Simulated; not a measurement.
Notes on CaMoO3

```xyz
5
Lattice="3.9967 0.0000 0.0000 0.0000 3.9967 0.0000 0.0000 0.0000 3.9967" Properties=species:S:1:pos:R:3 pbc="T T T"
Mo    0.0000    0.0000    0.0000
O     1.9984    0.0000    0.0000
O     0.0000    1.9984    0.0000
O     0.0000    0.0000    1.9984
Ca    1.9984    1.9984    1.9984
```

Single point with PBE, with U_eff = 1.34 eV on Mo d (all-electron-ortho-atomic projectors), collinear spin. Cutoff 420 eV, PAW datasets, 6×6×6 Γ-centred k mesh, gaussian filling (width 0.0103 eV).

No atom carries over 0.3 μB, and the net moment is 0.50 μB a cell; the state need not be the lowest.

Q: What does the stress say?

A: The pressure is -5.2 GPa (compression positive), so with the atoms held at these fractions the cell would first shrink.

Q: Describe some of the short contacts.

A: Mo–O at 2.00 Å: least valence density 0.78 e/Å³ and ELF 0.20 there. Ca–O at 2.83 Å: least valence density 0.09 e/Å³ and ELF 0.03 there. Both are smooth PAW fields, read partly inside the augmentation spheres.

Q: How is the charge shared?

A: Bader charges in e: Ca +1.62, Mo +2.16, O -1.26. In the mean Mo gives up most and O takes most.

Q: Metal or insulator?

A: It is a metal, with about 2.2 states/eV a cell as the mean within 0.25 eV of the Fermi level, mostly Mo d (69 %) and O p (25 %).

Origin: a known structure type with other elements, at an estimated volume, so it need not be a known compound.

Run time: the run behind this (5 atoms in its input) took 51 s of wall time on one thread (processor not recorded). The program was a development build.
